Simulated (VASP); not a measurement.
A VASP 6.6.1 single-point calculation on BaSrTe₂

INCAR

```
ISIF = 2
SIGMA = 0.02
ENCUT = 520
NELM = 120
NBANDS = 24
NSW = 0
EDIFF = 1E-7
LWAVE = .FALSE.
PREC = Medium
LREAL = Auto
IBRION = -1
ISMEAR = -1
LASPH = .TRUE.
LCHARG = .FALSE.
GGA = PE
```

KPOINTS

```
KPOINTS created by Atomic Simulation Environment
0
Gamma
6 6 4
0 0 0
```

POSCAR

```
Sr Te Ba
 1.0000000000000000
     4.8787595511999999    0.0709859515000000    0.0000000000000000
     0.0709859515000000    4.8787595511999999    0.0000000000000000
     0.0000000000000000    0.0000000000000000    6.8985007198000003
 Sr  Te  Ba
   1   2   1
Cartesian
  0.0000000000000000  0.0000000000000000  0.0000000000000000
  0.0000000000000000  0.0000000000000000  3.4492503598999997
  2.4748727513499995  2.4748727513499995  0.0000000000000000
  2.4748727513499995  2.4748727513499995  3.4492503598999997
```

The recommended PBE PAW datasets give the neutral cell 32 valence electrons.

Command

```
mpirun -np 1 vasp_std
```

OSZICAR

```
N       E                     dE             d eps       ncg     rms          rms(c)
DAV:   1     0.186941201650E+03    0.18694E+03   -0.13108E+04  1872   0.113E+03
DAV:   2    -0.331367660958E+01   -0.19025E+03   -0.17974E+03  2464   0.211E+02
DAV:   3    -0.164918402882E+02   -0.13178E+02   -0.13085E+02  2608   0.551E+01
DAV:   4    -0.170577322212E+02   -0.56589E+00   -0.56513E+00  3104   0.102E+01
DAV:   5    -0.170633140834E+02   -0.55819E-02   -0.55814E-02  2360   0.111E+00    0.127E+01
DAV:   6    -0.168073132576E+02    0.25600E+00   -0.44800E-01  2536   0.252E+00    0.794E+00
DAV:   7    -0.167991680355E+02    0.81452E-02   -0.54273E-01  2656   0.319E+00    0.117E+00
DAV:   8    -0.167964606750E+02    0.27074E-02   -0.67640E-02  2544   0.989E-01    0.415E-01
DAV:   9    -0.167973647149E+02   -0.90404E-03   -0.38391E-03  2584   0.258E-01    0.165E-01
DAV:  10    -0.167977674124E+02   -0.40270E-03   -0.40257E-04  2560   0.101E-01    0.423E-02
DAV:  11    -0.167978493128E+02   -0.81900E-04   -0.81216E-05  2744   0.416E-02    0.228E-02
DAV:  12    -0.167978744821E+02   -0.25169E-04   -0.34944E-05  2408   0.288E-02    0.648E-03
DAV:  13    -0.167978756657E+02   -0.11837E-05   -0.20816E-06  2672   0.675E-03    0.295E-03
DAV:  14    -0.167978759116E+02   -0.24585E-06   -0.16576E-07  2048   0.176E-03    0.145E-03
DAV:  15    -0.167978758878E+02    0.23815E-07   -0.10049E-07  2072   0.150E-03
   1 F= -.16797876E+02 E0= -.16797876E+02  d E =-.625486E-11
```

From OUTCAR

```
k-points           NKPTS =     39   k-points in BZ     NKDIM =     39   number of bands    NBANDS=     24

   NELECT =      32.0000    total number of electrons

   dimension x,y,z NGX =    28 NGY =   28 NGZ =   40
   dimension x,y,z NGXF=    30 NGYF=   30 NGZF=   48

  energy-cutoff  :      520.00
  volume of cell :      164.17
      direct lattice vectors                 reciprocal lattice vectors
     4.878759551  0.070985952  0.000000000     0.205013536 -0.002982947  0.000000000
     0.070985952  4.878759551  0.000000000    -0.002982947  0.205013536  0.000000000
     0.000000000  0.000000000  6.898500720     0.000000000  0.000000000  0.144959034

 k-points in reciprocal lattice and weights: KPOINTS created by Atomic Simulation Env
   0.00000000  0.00000000  0.00000000       0.007
   0.16666667  0.00000000  0.00000000       0.028
   0.33333333  0.00000000  0.00000000       0.028
   0.50000000  0.00000000  0.00000000       0.014
   0.16666667  0.16666667  0.00000000       0.014
   0.33333333  0.16666667  0.00000000       0.028
   0.50000000  0.16666667  0.00000000       0.028
  -0.33333333  0.16666667  0.00000000       0.028
   ...

 E-fermi :   2.8318

 k-point     1 :       0.0000    0.0000    0.0000
  band No.  band energies     occupation
      1     -32.6558      2.00000
      2     -24.5036      2.00000
      3     -14.6485      2.00000
      4     -14.6383      2.00000
      5     -14.6296      2.00000
      6      -9.8026      2.00000
      7      -9.7376      2.00000
      8      -9.7171      2.00000
      9      -7.3133      2.00000
     10      -7.0182      2.00000
     11       0.8630      2.00000
     12       1.7961      2.00000
     13       1.8050      2.00000
     14       2.3445      2.00000
     15       2.3721      2.00000
     16       2.4149      2.00000
     17       4.0079      0.00000
     18       4.9065      0.00000
     19       5.3784      0.00000
     20       5.4935      0.00000
     21       5.5607      0.00000
     22       6.0223      0.00000
     23       6.1305      0.00000
     24       6.7045      0.00000

 k-point     2 :       0.1667    0.0000    0.0000
  band No.  band energies     occupation
      1     -32.6556      2.00000
      2     -24.5022      2.00000
      3     -14.6478      2.00000
      4     -14.6456      2.00000
      5     -14.6310      2.00000
      6      -9.8188      2.00000
      7      -9.7991      2.00000
      8      -9.7166      2.00000
      9      -7.2128      2.00000
     10      -6.9238      2.00000
     11       0.9107      2.00000
     12       1.2747      2.00000
     13       1.6558      2.00000
     14       1.7128      2.00000
     15       2.0598      2.00000
     16       2.2233      2.00000
     17       4.5443      0.00000
     18       5.4352      0.00000
     19       5.4826      0.00000
     20       5.6346      0.00000
     21       5.9459      0.00000
     22       6.4454      0.00000
     23       6.7673      0.00000
     24       7.2639      0.00000

 ...

  Total        0.4530368      0.4530368      0.5709215     -1.0055423      0.0000000      0.0000000
  in kB        4.4214272      4.4214272      5.5719271     -9.8136226      0.0000000      0.0000000
  external PRESSURE =       4.8049271 kB  Pullay stress =       0.0000000 kB

 POSITION                                       TOTAL-FORCE (eV/Angst)
 -----------------------------------------------------------------------------------
      0.00000      0.00000      0.00000         0.000000      0.000000      0.000000
      0.00000      0.00000      3.44925         0.000000      0.000000      0.000000
      2.47487      2.47487      0.00000        -0.000000      0.000000      0.000000
      2.47487      2.47487      3.44925        -0.000000      0.000000      0.000000
 -----------------------------------------------------------------------------------
    total drift:                                0.000000      0.000000      0.000000

  FREE ENERGIE OF THE ION-ELECTRON SYSTEM (eV)
  ---------------------------------------------------
  free  energy   TOTEN  =       -16.7978758878 eV

  energy  without entropy=      -16.7978758878  energy(sigma->0) =      -16.79787589
```

It converged. Results: gap between bands v and c on the k mesh 1.59 eV; least direct gap on the k mesh 1.59 eV; pressure 0.5 GPa. Band v is the last that the valence electrons fill when counted band by band, and c is the next.

On sound settings PBE gives a gap of 1.59 eV on its mesh and a pressure of 0.4 GPa for the intended cell.

The run took about 37 s on one core of a shared host (Intel Xeon 6975P-C) and held 0.19 GiB at most.
